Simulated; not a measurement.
input.yaml

```yaml
crystal:
  lattice:
    - [-1.6056468573, 1.9456594895, 1.4276107963]
    - [1.9456594895, -1.6056468573, 1.4276107963]
    - [3.3575401786, 3.3575401786, -0.8048770376]
  atoms:
    - { symbol: Au, position: [0.0413258597, 0.9586741403, 0.0] }
    - { symbol: Au, position: [0.7086741403, 0.2913258597, 0.5] }
hamiltonian:
  xc: r2scan
  pseudopotentials:
    kind: paw_fr
    paw:
      Au: "pseudopotentials/Au.paw"
basis:
  ecutwfc: 500
  fft_grid_basis: typed
kpoints:
  mp_grid: { grid: [12, 12, 7], shift: [0, 0, 0] }
magnetization:
  noncollinear: true
  spin_orbit: true
scf:
  occupations: { method: fermi_dirac, width: 0.1 }
output:
  write_density: true
  write_potential: true
  elf: true
  volumetric_format: npy
```

Output

```
Engine: dft, x86_64-unknown-linux-gnu
Pseudopotentials: kind: paw_fr
Pseudopotential: Au, paw_fr, valence charge 19, recommended cutoff 500 eV (meta_gga) 
Functional definition: r2SCAN
  parameter k0 = 0.174
  parameter k1 = 0.065
  parameter a1 = 4.9479
  exchange = r2scan_x(k0 = k0, k1 = k1, a1 = a1)
  correlation = r2scan_c
non-collinear run that drives no moment, with spin-orbit: no starting moment large enough to seed its density (crystal.atoms[].spin), no starting occupations that ask for one, no magnetisation constraint and no magnetic field, so the semilocal B_xc is pinned to zero
Crystal: 2 atoms, lattice volume = 35.017 Å³
Basis set: ecut = 500 eV, 881 PW (Γ), exchange–correlation on 96×96×144 points (64 copies of the dense FFT grid, shifted against one another)
Bands: 46, of which v1, the nominal top of the filled ones, is band 38 counted from 1 (37 counted from 0)
Symmetry: 4 space group operations + 4 with time reversal
Magnetic group: BNS 15.86 (UNI 93), of the structure as read, at distance tolerance 3.3e-5 Å
k-points: 277 of 1008
Projection manifold: j_resolved (fully-relativistic pseudo-atomic orbitals)
Non-local potential: Au, projectors of the file, l = 0: 3, l = 1: 4, l = 2: 4, l = 3: 2
PAW form: soft (Blöchl's): semilocal exchange-correlation on the pseudo side does not see the compensation charge
PAW frozen core: Au, regenerated for the run's functional (the file was generated under x = pbe(κ = 0.804, μ = 0.2195149727645171), c = pbe(β = 0.06672455060314922))
PAW one-centre angular grid: Au, 590 points (default); XC on 160 Gauss nodes
Initial density: superposition of atomic densities (chi_scale 0.1, normalization cell)
Initial wavefunctions: pseudopotential atomic-orbital guess
Functional: x = r2scan, c = r2scan; τ floored in thin density (d = 2e-4 eV/Å³)
iter 1 solved again at ethr=2.48e-3 eV; its pass at ethr=3.10e-3 eV (dr2=9.43e-1 eV) is discarded
SCF iter   1: F=—  HF=-26277.265843 eV  |F-HF|=—  |Δ(HF+E_count)|=         —  Δρ=5.00e-2  dr2=9.96e-1  dr2_τ=8.29e-3  dr2_m=0.00e0 (ungated)  ethr=2.48e-3  |M|=0.00e0 ∫|m|=0.00e0 μB  |m|>n=0.0e0 m-floor=0.0e0 τ_xc=0.0e0  β_m=0.30  ⟨swp⟩=1.3  Hψ=35914  notcnv=0
spin=Noncollinear: Kerker preconditioning applied to the charge; magnetization (m_x, m_y, m_z) channels mix plain (no charge-response kernel on spin).
SCF iter   2: F=—  HF=-26277.094685 eV  |F-HF|=—  |Δ(HF+E_count)|=   1.71e-1  Δρ=3.34e-2  dr2=4.43e-1  dr2_τ=3.74e-3  dr2_m=0.00e0 (ungated)  ethr=2.48e-3  |M|=0.00e0 ∫|m|=0.00e0 μB  |m|>n=0.0e0 m-floor=0.0e0 τ_xc=0.0e0  β_m=0.58  ⟨swp⟩=2.0  Hψ=7332  notcnv=0
SCF iter   3: F=—  HF=-26277.041386 eV  |F-HF|=—  |Δ(HF+E_count)|=   5.33e-2  Δρ=8.11e-3  dr2=1.78e-2  dr2_τ=3.02e-4  dr2_m=0.00e0 (ungated)  ethr=1.17e-3  |M|=0.00e0 ∫|m|=0.00e0 μB  |m|>n=0.0e0 m-floor=0.0e0 τ_xc=0.0e0  β_m=0.79  ⟨swp⟩=2.1  Hψ=10512  notcnv=0  defer=208
SCF iter   4: F=—  HF=-26277.050578 eV  |F-HF|=—  |Δ(HF+E_count)|=   9.19e-3  Δρ=3.09e-3  dr2=2.91e-3  dr2_τ=4.76e-5  dr2_m=0.00e0 (ungated)  ethr=4.67e-5  |M|=0.00e0 ∫|m|=0.00e0 μB  |m|>n=0.0e0 m-floor=0.0e0 τ_xc=0.0e0  β_m=0.89  ⟨swp⟩=2.0  Hψ=12467  notcnv=0  defer=234
SCF iter   5: F=—  HF=-26277.050217 eV  |F-HF|=—  |Δ(HF+E_count)|=   3.61e-4  Δρ=3.88e-4  dr2=2.69e-5  dr2_τ=1.46e-6  dr2_m=0.00e0 (ungated)  ethr=7.67e-6  |M|=0.00e0 ∫|m|=0.00e0 μB  |m|>n=0.0e0 m-floor=0.0e0 τ_xc=0.0e0  β_m=0.95  ⟨swp⟩=2.0  Hψ=9244  notcnv=0  defer=234
SCF iter   6: F=—  HF=-26277.050293 eV  |F-HF|=—  |Δ(HF+E_count)|=   7.65e-5  Δρ=1.01e-4  dr2=2.30e-6  dr2_τ=2.42e-8  dr2_m=0.00e0 (ungated)  ethr=7.08e-8  |M|=0.00e0 ∫|m|=0.00e0 μB  |m|>n=0.0e0 m-floor=0.0e0 τ_xc=0.0e0  β_m=0.97  ⟨swp⟩=2.0  Hψ=11556  notcnv=0  defer=234
SCF iter   7: F=-26277.050298 eV  HF=-26277.050298 eV  |F-HF|=9.50e-8  |Δ(HF+E_count)|=   4.20e-6  Δρ=1.64e-5  dr2=6.71e-8  dr2_τ=2.46e-9  dr2_m=0.00e0 (ungated)  ethr=2.63e-10  |M|=0.00e0 ∫|m|=0.00e0 μB  |m|>n=0.0e0 m-floor=0.0e0 τ_xc=0.0e0  ⟨swp⟩=5.3  Hψ=21697  notcnv=0
SCF 1 converged in 7 iterations: F = -26277.050298 eV  dr2 = 6.71e-8
SCF converged after 7 iterations
Magnetization: |M| = 0.0000 μB,  M = (+0.0000, +0.0000, +0.0000) μB
Absolute magnetization: 0.0000 μB (∫|m|)
  site 0: m = (+0.0000, +0.0000, +0.0000) μB, |m| = 0.0000 μB  (R = 1.19 Å)
  site 1: m = (+0.0000, +0.0000, +0.0000) μB, |m| = 0.0000 μB  (R = 1.19 Å)
Free energy (F): -26277.050298 eV
Harris-Foulkes:  -26277.050298 eV  (|F-HF|=9.50e-8)
Internal energy: -26277.017812 eV  (E = F + TS)
E sigma→0 (E₀):  -26277.034055 eV
Entropy (-TS):   -0.032485 eV (-16.243 meV/atom)
Fermi energy:    19.807635 eV
--- Per-component energies (eV) ---
  E_band       = -488.816536
  E_kinetic    = 1210.515178
  E_local      = -3486.743618  (includes V_loc(G=0)·N_el)
  E_nonlocal   = 124.854995
  E_hartree    = 1486.483840
  E_xc         = -436.749429
  E_vxc        = -614.350855  (∫ρ·V_xc dr)
  E_paw        = -19393.353682  (= ΣΔE_a)
  E_vpaw       = -738.001274  (= ΣTr[D̂ρ^β])
  E_aug_tail   = 0.001377  (compensation charges beyond the density's cutoff)
  E_vtau       = 41.944627  (kinetic-family band-sum trace: ∫τ·v_τ [+ j·A + Jᵃ·Aᵃ] dr)
  E_ewald      = -5781.638781
  E_core_change = -0.387693  (= ΣΔE_core)
  E_smearing   = -0.032485  (= −TS)
  E_closure    = -0.000000  (closes the sum)
  Σ components = -26277.050298   (vs F -26277.050298, Δ=0.00e0)
--- Band table (eV; the first three rows and the last of 277) ---
  k-point 0: bands = ["-87.6169", "-87.6169", "-87.6065", "-87.6065", "-50.6197", "-50.6197", "-50.5797", "-50.5797", "-34.3834", "-34.3834", "-34.2277", "-34.2277", "-34.1928", "-34.1928", "-34.1896", "-34.1896", "9.9666", "9.9666", "12.2631", "12.2631", "14.2937", "14.2937", "14.3409", "14.3409", "14.4840", "14.4840", "15.6357", "15.6357", "15.9715", "15.9715", "16.0831", "16.0831", "16.5147", "16.5147", "16.9852", "16.9852", "17.8511", "17.8511", "18.8459", "18.8459", "22.6047", "22.6047", "35.0106", "35.0106", "36.2366", "36.2366"]
  k-point 1: bands = ["-87.6164", "-87.6164", "-87.6071", "-87.6071", "-50.6178", "-50.6178", "-50.5817", "-50.5817", "-34.3741", "-34.3741", "-34.2258", "-34.2258", "-34.2023", "-34.2023", "-34.1915", "-34.1915", "10.1400", "10.1400", "12.2663", "12.2663", "14.2769", "14.2769", "14.3170", "14.3170", "14.4636", "14.4636", "15.5713", "15.5713", "15.8723", "15.8723", "16.2192", "16.2192", "16.6034", "16.6034", "16.9004", "16.9004", "17.8095", "17.8095", "17.9206", "17.9206", "23.9550", "23.9550", "34.6443", "34.6443", "36.4183", "36.4183"]
  k-point 2: bands = ["-87.6150", "-87.6150", "-87.6085", "-87.6085", "-50.6122", "-50.6122", "-50.5872", "-50.5872", "-34.3479", "-34.3479", "-34.2291", "-34.2291", "-34.2205", "-34.2205", "-34.1967", "-34.1967", "10.6324", "10.6324", "12.2215", "12.2215", "14.2555", "14.2555", "14.2794", "14.2794", "14.4033", "14.4033", "15.4932", "15.4932", "15.5655", "15.5655", "16.1009", "16.1009", "16.5003", "16.5003", "16.8396", "16.8396", "17.2444", "17.2444", "17.6773", "17.6773", "26.4989", "26.4989", "33.9403", "33.9403", "35.7868", "35.7868"]
  k-point 276: bands = ["-87.6038", "-87.6038", "-87.6030", "-87.6030", "-50.6319", "-50.6319", "-50.6291", "-50.6291", "-34.4011", "-34.4011", "-34.3988", "-34.3988", "-34.2762", "-34.2762", "-34.2619", "-34.2619", "12.5134", "12.5134", "12.7309", "12.7309", "13.5008", "13.5008", "13.6237", "13.6237", "15.7893", "15.7893", "16.3619", "16.3619", "16.8574", "16.8574", "17.3683", "17.3683", "17.8981", "17.8981", "18.1614", "18.1614", "19.9316", "19.9316", "20.6006", "20.6006", "23.7643", "23.7643", "23.9281", "23.9281", "32.3510", "32.3510"]
```

Command:

```sh
dft run input.yaml --threads 1 --pin off --max-ram 3584MiB --backend cpu --events-out ev --progress --plain --runs-dir out
```

On 1 thread of Intel(R) Xeon(R) Platinum 8259CL CPU @ 2.50GHz (Skylake/Cascade Lake) (shared host) this took about 190 s of wall time and 190 s of CPU time.
